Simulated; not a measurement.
All numbers below come from an electronic-structure code, DFT PBE, scalar-relativistic, plane waves, PAW. All cells share a 420 eV cutoff and Γ-centred k meshes spaced at most about 0.3 Å⁻¹ (about 0.25 or finer for metals, 2π included). No spin polarisation.

These are static total energies at zero pressure.

Task: Order these relaxed structures of MgHgBr₃ by energy, lowest first, with the energy over the lowest of them.
A.

Space group P4mm (No. 99). a = 5.045 Å, b = 5.045 Å, c = 7.978 Å, α = 90.00°, β = 90.00°, γ = 90.00°
```csv
atom,site,symmetry,x,y,z
Mg,1a,4mm,0.0000,0.0000,0.3042
Hg,1b,4mm,0.5000,0.5000,0.6726
Br,2c,2mm.,0.0000,0.5000,0.3929
Br,1b,4mm,0.5000,0.5000,0.0100
```

B.

Space group P-62m (No. 189). a = 7.667 Å, b = 7.667 Å, c = 5.423 Å, α = 90.00°, β = 90.00°, γ = 120.00°
```csv
atom,site,symmetry,x,y,z
Mg,1b,-62m,0.0000,0.0000,0.5000
Hg,1a,-62m,0.0000,0.0000,0.0000
Br,3f,m2m,0.3365,0.0000,0.0000
```

Result: A (0 meV/atom), B (442 meV/atom). Counting Br atoms around Hg and Mg (those within 1.25 times the shortest such distance or 1.15 times the sum of covalent radii; the shortest distance is added where it is long for a bond): A has Mg 4, Hg 1; B has Mg 6 from 3.7 Å, Hg 3. Both come from invented guesses. The lowest form computed isn't among them: it has the cubic perovskite type, space group Pm-3m (No. 221), 29.7 Å³/atom and lies 143 meV/atom below the best shown.

Weakly bound directions are ill-defined at this level, which has no dispersion term (P4mm, P-62m), and this can change margins and order among such cells. Spin–orbit coupling, which can matter for Hg, is left out. In P4mm, P-62m an odd number of electrons in the primitive cell allows no gap without spin; a larger cell or a magnetic state could open one. Cells relaxed within their symmetry can be saddle points. Some structure types and database cells were kept out of the candidates from the start, so a known form may be missing.
